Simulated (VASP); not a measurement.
# Fe (Pm-3m) in VASP: single point with PBE

Aim: the single point of Fe with PBE.

Everything below comes from runs of VASP 6.6.1. Logs are shortened: lines on timing, memory, paths and dates and some standing lists are left out, and cuts for length are marked.

## Step 1: The crystal as given

Symmetry: Pm-3m, No. 221, cubic system. Conventional cell: a = 2.269 Å, b = 2.269 Å, c = 2.269 Å, α = 90.00°, β = 90.00°, γ = 90.00°. Fe (site symmetry m-3m) has 6 Fe at 2.27 Å as nearest neighbours.

The cell was built by a generator and needn't be a form met in nature.

## Step 2: Single point, PBE

Input file INCAR:

```
SYSTEM = Fe
  PREC = Accurate
  ENCUT = 520
  EDIFF = 1E-6
  ISMEAR = -1
  SIGMA = 0.13605693000000002
  LREAL = .FALSE.
  LASPH = .TRUE.
  NELM = 60
  ALGO = Fast
  ISIF = 2
  LWAVE = .FALSE.
  LCHARG = .FALSE.
  GGA = PE
  NBANDS = 10
```

Input file KPOINTS:

```
Automatic mesh
0
G
  14 14 14
  0 0 0
```

Input file POSCAR:

```
Fe
1.0
    2.2691533647      0.0000000000      0.0000000000
    0.0000000000      2.2691533647      0.0000000000
    0.0000000000      0.0000000000      2.2691533647
Fe
1
Direct
    0.0000000000      0.0000000000      0.0000000000
```

Potentials or basis: VASP PAW PBE potentials, release 64 (Fe).

Started as:

```console
cat potpaw_PBE.64/Fe/POTCAR > POTCAR
mpirun -np 1 vasp_std > vasp.out
```

OUTCAR:

```text
SYSTEM = Fe
   PREC = Accurate
   ENCUT = 520
   EDIFF = 1E-6
   ISMEAR = -1
   LREAL = .FALSE.
   LASPH = .TRUE.
   NELM = 60
   ISIF = 2
   GGA = PE

 ion  position               nearest neighbor table
   1  0.000  0.000  0.000-

  LATTYP: Found a simple cubic cell.
 ALAT       =     2.2691533647

  Lattice vectors:

 A1 = (   2.2691533647,   0.0000000000,   0.0000000000)
 A2 = (   0.0000000000,   2.2691533647,   0.0000000000)
 A3 = (   0.0000000000,   0.0000000000,   2.2691533647)

Analysis of symmetry for initial positions (statically):
=====================================================================
 Subroutine PRICEL returns:
 Original cell was already a primitive cell.

 Routine SETGRP: Setting up the symmetry group for a
 simple cubic supercell.

 Subroutine GETGRP returns: Found 48 space group operations
 (whereof 48 operations were pure point group operations)
 out of a pool of 48 trial point group operations.

The static configuration has the point symmetry O_h .

Analysis of symmetry for dynamics (positions and initial velocities):
=====================================================================
 Subroutine PRICEL returns:
 Original cell was already a primitive cell.

 Routine SETGRP: Setting up the symmetry group for a
 simple cubic supercell.

 Subroutine GETGRP returns: Found 48 space group operations
 (whereof 48 operations were pure point group operations)
 out of a pool of 48 trial point group operations.

The dynamic configuration has the point symmetry O_h .

 Subroutine INISYM returns: Found 48 space group operations
 (whereof 48 operations are pure point group operations),
 and found     1 'primitive' translations

----------------------------------------------------------------------------------------

                                     Primitive cell

  volume of cell :      11.6840

  direct lattice vectors                    reciprocal lattice vectors
     2.269153365  0.000000000  0.000000000     0.440692998  0.000000000  0.000000000
     0.000000000  2.269153365  0.000000000     0.000000000  0.440692998  0.000000000
     0.000000000  0.000000000  2.269153365     0.000000000  0.000000000  0.440692998

  length of vectors
     2.269153365  2.269153365  2.269153365     0.440692998  0.440692998  0.440692998

  position of ions in fractional coordinates (direct lattice)
     0.000000000  0.000000000  0.000000000

  ion indices of the primitive-cell ions
   primitive index   ion index
                 1           1

----------------------------------------------------------------------------------------

 KPOINTS: Automatic mesh

Automatic generation of k-mesh.
 Grid dimensions read from file:
 generate k-points for:   14   14   14

 Generating k-lattice:

  Cartesian coordinates                     Fractional coordinates (reciprocal lattice)
     0.031478071  0.000000000  0.000000000     0.071428571  0.000000000  0.000000000
     0.000000000  0.031478071  0.000000000     0.000000000  0.071428571  0.000000000
     0.000000000  0.000000000  0.031478071     0.000000000  0.000000000  0.071428571

  Length of vectors
     0.031478071  0.031478071  0.031478071

  Shift w.r.t. Gamma in fractional coordinates (k-lattice)
     0.000000000  0.000000000  0.000000000

 Subroutine IBZKPT returns following result:
 ===========================================

 Found    120 irreducible k-points:

 Following reciprocal coordinates:
            Coordinates               Weight
  0.000000  0.000000  0.000000      1.000000
  0.071429  0.000000  0.000000      6.000000
  0.142857  0.000000  0.000000      6.000000
  0.214286  0.000000  0.000000      6.000000
  0.285714  0.000000  0.000000      6.000000
  0.357143  0.000000  0.000000      6.000000
[... 16 lines left out ...]
  0.285714  0.214286  0.000000     24.000000
  0.357143  0.214286  0.000000     24.000000
 [... further k-points ...]
   k-points           NKPTS =    120   k-points in BZ     NKDIM =    120   number of bands    NBANDS=     10
   number of dos      NEDOS =    301   number of ions     NIONS =      1
   total plane-waves  NPLWV =   5832
   dimension x,y,z NGX =    18 NGY =   18 NGZ =   18
   dimension x,y,z NGXF=    36 NGYF=   36 NGZF=   36
   ions per type =               1
   NGX,Y,Z   is equivalent  to a cutoff of  13.19, 13.19, 13.19 a.u.
   NGXF,Y,Z  is equivalent  to a cutoff of  26.37, 26.37, 26.37 a.u.
 SYSTEM =  Fe
   PREC   = accura    normal or accurate (medium, high low for compatibility)
   ISTART =      0    job   : 0-new  1-cont  2-samecut
   ICHARG =      2    charge: 1-file 2-atom 10-const
   ISPIN  =      1    spin polarized calculation?
   LNONCOLLINEAR =      F non collinear calculations
   LSORBIT =      F    spin-orbit coupling
   LASPH  =      T    aspherical Exc in radial PAW
   ENCUT  =  520.0 eV  38.22 Ry    6.18 a.u.   4.22  4.22  4.22*2*pi/ulx,y,z
   NELM   =     60;   NELMIN=  2; NELMDL= -5     # of ELM steps
   EDIFF  = 0.1E-05   stopping-criterion for ELM
   LREAL  =      F    real-space projection
   EDIFFG = 0.1E-04   stopping-criterion for IOM
   NSW    =      0    number of steps for IOM
   IBRION =     -1    ionic relax: 0-MD 1-quasi-New 2-CG
   NFREE  =      0    steps in history (QN), initial steepest desc. (CG)
   ISIF   =      2    stress and relaxation
   ISYM   =      2    0-nonsym 1-usesym 2-fastsym
   POTIM  = 0.5000    time-step for ionic-motion
   TEBEG  =    0.0;   TEEND  =   0.0 temperature during run
   PSTRESS=    0.0 pullay stress
   NELECT =       8.0000    total number of electrons
   NUPDOWN=      -1.0000    fix difference up-down
   EMIN   =  10.00;   EMAX   =-10.00  energy-range for DOS
   EFERMI =   0.00;   METHOD = LEGACY
   ISMEAR =    -1;   SIGMA  =   0.14  broadening in eV -4-tet -1-fermi 0-gaus
   EFERMI_NEDOS =   21; number of points for ismear=-14 and -15
   IALGO  =     68    algorithm
   IMIX   =      4    mixing-type and parameters
     AMIX     =   0.40;   BMIX     =  1.00
     AMIX_MAG =   1.60;   BMIX_MAG =  1.00
  volume/ion in A,a.u.               =      11.68        78.85
  Fermi-wavevector in a.u.,A,eV,Ry     =   1.442916  2.726715 28.327410  2.082006
  Thomas-Fermi vector in A             =   2.561382
   LORBIT       =      0    0 simple, 1 ext, 2 COOP (PROOUT), +10 PAW based schemes
   GGA     = PE    functional components
   LHFCALC =     F    Hartree Fock is set to
   AEXX    =    0.0000 exact exchange contribution
   IVDW    =     0    specifies the selected vdW correction
   LEPSILON=     F    determine dielectric tensor
   LRPA    =     F    only Hartree local field effects (RPA)
 non-spin polarized calculation
 RMM-DIIS sequential band-by-band and
  energy-cutoff  :      520.00
  volume of cell :       11.68
 maximum number of plane-waves:       324
 NGX is ok and might be reduce to    18
   NGX =  9   NGY =  9   NGZ =  9

 number of electron       7.9999999 magnetization

 Free energy of the ion-electron system (eV)
  ---------------------------------------------------
  ext. energy  EPLUGINS =         0.00000000
  ---------------------------------------------------
  free energy    TOTEN  =        -7.22254168 eV

  energy without entropy =       -7.07806419  energy(sigma->0) =       -7.15030294

 E-fermi :   5.7701     XC(G=0): -12.8878

 val. band max:        5.7626725191   @ k =   0.3571   0.2857   0.1429
 cond. band min:       5.7787929722   @ k =   0.3571   0.3571   0.0000
 fundamental gap:      0.0161204531
 Fermi energy:         5.7701287741

 k-point     1 :       0.0000    0.0000    0.0000
  band No.  band energies     occupation
      1      -2.4972      2.00000
      2       2.0051      2.00000
      3       2.0051      2.00000
      4       6.7495      0.00149
      5       6.7495      0.00149
      6       6.7495      0.00149
      7      26.4639      0.00000
      8      26.4639      0.00000
      9      26.4639      0.00000
     10      30.5338      0.00000

 k-point     2 :       0.0714    0.0000    0.0000
  band No.  band energies     occupation
      1      -2.3323      2.00000
      2       2.0351      2.00000
      3       2.1035      2.00000
      4       6.6621      0.00284
      5       6.6621      0.00284
      6       6.7564      0.00142
      7      24.6085      0.00000
      8      26.6980      0.00000
      9      26.6980      0.00000
     10      30.5092      0.00000

 k-point     3 :       0.1429    0.0000    0.0000
  band No.  band energies     occupation
      1      -1.8529      2.00000
      2       2.1201      2.00000
      3       2.3873      2.00000
      4       6.4232      0.01633
      5       6.4232      0.01633
      6       6.7758      0.00123
      7      21.6281      0.00000
      8      27.3788      0.00000
      9      27.3788      0.00000
     10      30.4354      0.00000

 k-point     4 :       0.2143    0.0000    0.0000
  band No.  band energies     occupation
      1      -1.1054      2.00000
      2       2.2450      2.00000
      3       2.8224      2.00000
      4       6.0924      0.17122
      5       6.0924      0.17121
      6       6.8038      0.00100
      7      18.6980      0.00000
      8      28.4520      0.00000
      9      28.4520      0.00000
     10      30.3149      0.00000
[... 222 lines left out ...]
 k-point    22 :       0.2143    0.2143    0.0000
  band No.  band energies     occupation
      1       0.1099      2.00000
      2       2.6968      2.00000
      3       3.4454      2.00000
      4       5.5499      1.66915
      5       6.1093      0.15273
      6       6.2538      0.05560
      7      19.0972      0.00000
      8      21.1191      0.00000
      9      30.3173      0.00000
     10      31.9068      0.00000

 k-point    23 :       0.2857    0.2143    0.0000
  band No.  band energies     occupation
      1       0.8402      2.00000
      2       2.8119      2.00000
      3       3.8853      2.00000
      4       5.5642      1.63926
      5       5.8354      0.76463
      6       6.2450      0.05919
      7      16.9491      0.00000
      8      21.5001      0.00000
      9      31.6309      0.00000
     10      31.8516      0.00000

 k-point    24 :       0.3571    0.2143    0.0000
  band No.  band energies     occupation
      1       1.5371      2.00000
      2       2.8471      2.00000
      3       4.0355      1.99999
      4       5.5550      1.65877
      5       6.2058      0.07818
      6       6.2828      0.04514
      7      14.5734      0.00000
      8      22.5782      0.00000
      9      30.2659      0.00000
     10      32.8138      0.00000

 [... further k-points ...]

------------------------ aborting loop because EDIFF is reached ----------------------------------------

  FORCE on cell =-STRESS in cart. coord.  units (eV):
  Direction    XX          YY          ZZ          XY          YZ          ZX
  --------------------------------------------------------------------------------------
  -------------------------------------------------------------------------------------
  Total       -0.0008688     -0.0008688     -0.0008688      0.0000000      0.0000000      0.0000000
  in kB       -0.1191354     -0.1191354     -0.1191354      0.0000000      0.0000000      0.0000000
  external PRESSURE =      -0.1191354 kB  Pullay stress =       0.0000000 kB

 VOLUME and BASIS-vectors are now :
 -----------------------------------------------------------------------------
  energy-cutoff  :      520.00
  volume of cell :       11.68
      direct lattice vectors                 reciprocal lattice vectors
     2.269153365  0.000000000  0.000000000     0.440692998  0.000000000  0.000000000
     0.000000000  2.269153365  0.000000000     0.000000000  0.440692998  0.000000000
     0.000000000  0.000000000  2.269153365     0.000000000  0.000000000  0.440692998

 POSITION                                       TOTAL-FORCE (eV/Angst)
 -----------------------------------------------------------------------------------
      0.00000      0.00000      0.00000         0.000000      0.000000      0.000000
 -----------------------------------------------------------------------------------
    total drift:                                0.000000      0.000000      0.000000

  FREE ENERGIE OF THE ION-ELECTRON SYSTEM (eV)
  ---------------------------------------------------
  free  energy   TOTEN  =        -7.2225416831 eV

  energy  without entropy=       -7.0780641947  energy(sigma->0) =       -7.15030294
```

Run time: 6 s. Hardware: 1 thread of Intel Xeon 6975P-C (Granite Rapids), shared host; peak memory 0.12 GiB.

Results:

- Free energy: -7.2225 eV
- Pressure: 0.0 GPa
- Band gap on the k mesh: none (metal or under the smearing width)

Caveat: the run has no spin polarisation. Spin polarisation is off, so any magnetic state and its effect on volume and gap are missing.
